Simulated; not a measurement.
The calculation used DFT PBE, scalar-relativistic, plane waves, PAW. All cells share a 420 eV cutoff and Γ-centred k meshes spaced about 0.3 Å⁻¹ or finer (0.25 for metals, 2π included). No spin polarisation.

These relaxed cells of Zn₂CdSeS₂ all derive from the zinc-blende structure, more or less distorted, and differ in how Zn and Cd are arranged and how Se and S are arranged on its sites.

Cell 1.

```
CELL_PARAMETERS angstrom
4.00126 0.00000 0.00000
-2.00063 3.46520 0.00000
0.00000 0.00000 9.99607
ATOMIC_POSITIONS crystal
Zn 0.33333 0.66667 0.34217
Zn 0.66667 0.33333 0.64899
Cd 0.00000 0.00000 0.01534
Se 0.66667 0.33333 0.89585
S 0.00000 0.00000 0.26979
S 0.33333 0.66667 0.57786
```

Cell 2.

```
CELL_PARAMETERS angstrom
4.02330 0.00000 0.00000
-2.01165 3.48428 0.00000
0.00000 0.00000 9.91630
ATOMIC_POSITIONS crystal
Zn 0.33333 0.66667 0.35036
Zn 0.66667 0.33333 0.65858
Cd 0.00000 0.00000 0.99486
Se 0.00000 0.00000 0.26342
S 0.66667 0.33333 0.89533
S 0.33333 0.66667 0.58747
```

Cell 3.

```
CELL_PARAMETERS angstrom
-1.99523 6.06823 2.85114
1.99523 -6.06823 2.85114
1.99523 6.06823 -2.85114
ATOMIC_POSITIONS crystal
Zn 0.68236 0.00675 0.67561
Zn 0.33114 0.00675 0.32439
Cd 0.98049 0.98049 0.00000
Se 0.28412 0.78412 0.50000
S 0.55834 0.73595 0.82239
S 0.91356 0.73595 0.17761
```

Task: Rank the orderings by energy per atom.

Result: Cell 3 (Imm2) is lowest; cell 2 (P3m1) lies 6 meV/atom higher and cell 1 (P3m1) lies 32 meV/atom higher. Cell 3, 23.0 Å³/atom, gap 1.11 eV on its mesh: Zn has 3 S at 2.36–2.39 Å and 1 Se at 2.48 Å; Cd has 2 S at 2.57 Å and 2 Se at 2.64 Å; Se has 2 Zn at 2.48 Å and 2 Cd at 2.64 Å; S is surrounded by 3 Zn at 2.36–2.39 Å and 1 Cd at 2.57 Å. Cell 2, 23.2 Å³/atom, gap 1.21 eV on its mesh: around Zn on its first site lie 1 S at 2.35 Å and 3 Se at 2.48 Å; Cd is surrounded by 3 S at 2.52 Å and 1 Se at 2.66 Å; around Se lie 3 Zn at 2.48 Å and 1 Cd at 2.66 Å; S on its first site is surrounded by 1 Zn at 2.35 Å and 3 Cd at 2.52 Å; 2 more sites not described. Cell 1, 23.1 Å³/atom, gap 0.66 eV on its mesh: Zn on its first site is surrounded by 4 S at 2.36–2.42 Å; around Cd lie 1 S at 2.54 Å and 3 Se at 2.60 Å; Se has 1 Zn at 2.47 Å and 3 Cd at 2.60 Å; S on its first site is surrounded by 3 Zn at 2.42 Å and 1 Cd at 2.54 Å; 2 more sites not described. Another cell of the search lies lower still, by 10 meV/atom.

Kohn–Sham gaps at this level usually fall short of measured ones. Cells relaxed within their symmetry can be saddle points. Other orderings may lie lower. Some candidate types were left out of the draw beforehand, so a known form may be missing.

Timing: 4 of the runs behind this (PBE cell relaxation; inputs of 6 to 12 atoms) needed 4.5 to 9.8 min of wall time each, on one thread of Intel Xeon at 2.5 GHz (Skylake/Cascade Lake). Launch command: `dft run input.yaml --threads 1 --pin off --max-ram 2560MiB --backend cpu --events-out ev --progress --plain --runs-dir out`. The hosts were shared, so the times are rough. The program was a development build.
